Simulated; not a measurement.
Computed with DFT PBE, scalar-relativistic, plane waves, PAW, and for the lanthanide a 4f-in-core norm-conserving potential. Cutoff 660 eV, Γ-centred meshes of about 0.25 Å⁻¹ or finer for metals and 0.3 Å⁻¹ for insulators (2π included), Gaussian smearing. No spin polarisation.

Relaxed structures of Pr₄Sb, with energies over the first row. Coordination counts Pr atoms around Sb (those within 1.25 times the shortest such distance or 1.15 times the sum of covalent radii, 1.27 where that leaves under three).

| # | form | sites | V (Å³/atom) | coordination | ΔE (meV/atom) |
| --- | --- | --- | --- | --- | --- |
| 1 | Cmmm | Pr 4i, 4h; Sb 2a | 38.9 | Sb 6 | 0 |
| 2 | I4/mmm | Pr 4e, 4c; Sb 2a | 38.6 | Sb 6 | 64 |
| 3 | I4/mmm | Pr 8g; Sb 2b | 37.5 | Sb 8 | 97 |
| 4 | Im-3m | Pr 8c; Sb 2a | 39.3 | Sb 8 | 161 |
| 5 | Pm-3m | Pr 3d, 1b; Sb 1a | 43.0 | Sb 6 | 176 |

A further structure, relaxed alike:

```
CELL_PARAMETERS angstrom
6.97356 0.00000 0.00000
0.00000 6.97356 0.00000
0.00000 0.00000 3.95974
ATOMIC_POSITIONS crystal
Pr 0.74703 0.74703 0.50000
Pr 0.25298 0.25298 0.50000
Pr 0.74703 0.25298 0.50000
Pr 0.25298 0.74703 0.50000
Sb 0.00000 0.00000 0.00000
```

Question: Place it among the others.

Answer: It falls between rows 3 and 4, 146 meV/atom above row 1, with space group P4/mmm (No. 123) and 38.5 Å³/atom. Counting Pr atoms around Sb, this cell has Sb 8 and row 1 has Sb 6. Pr is surrounded by 2 Sb at 3.19 Å, 4 Pr at 3.45–3.53 Å and 2 Pr at 3.96 Å; Sb is surrounded by 8 Pr at 3.19 Å and 2 Sb at 3.96 Å.

For metals, differences of a few meV/atom aren't resolved. These runs have no spin–orbit coupling, which can matter for Sb. With atoms moved at random, row 1 (by 149 meV/atom) fell into a lower structure. Row 2, row 3, row 4, row 5 and the further cell had no clear such test and can be saddle points.

The lanthanide is trivalent by construction, without f bands, f moments or other valences.

Wall time of the runs, where recorded: PBE cell relaxation (6 runs, 5 atoms), 46 s to 10 min each on one thread; PBE phonon run, 9.1 min on 3 threads. They ran on Arm Neoverse V2. Launch command of the longest: `dft run input.yaml --threads 1 --pin off --max-ram 2816MiB --backend cpu --events-out ev --progress --plain --runs-dir out`. Each time covers all that its run computed. The hosts were shared with other jobs. The program was a development build.
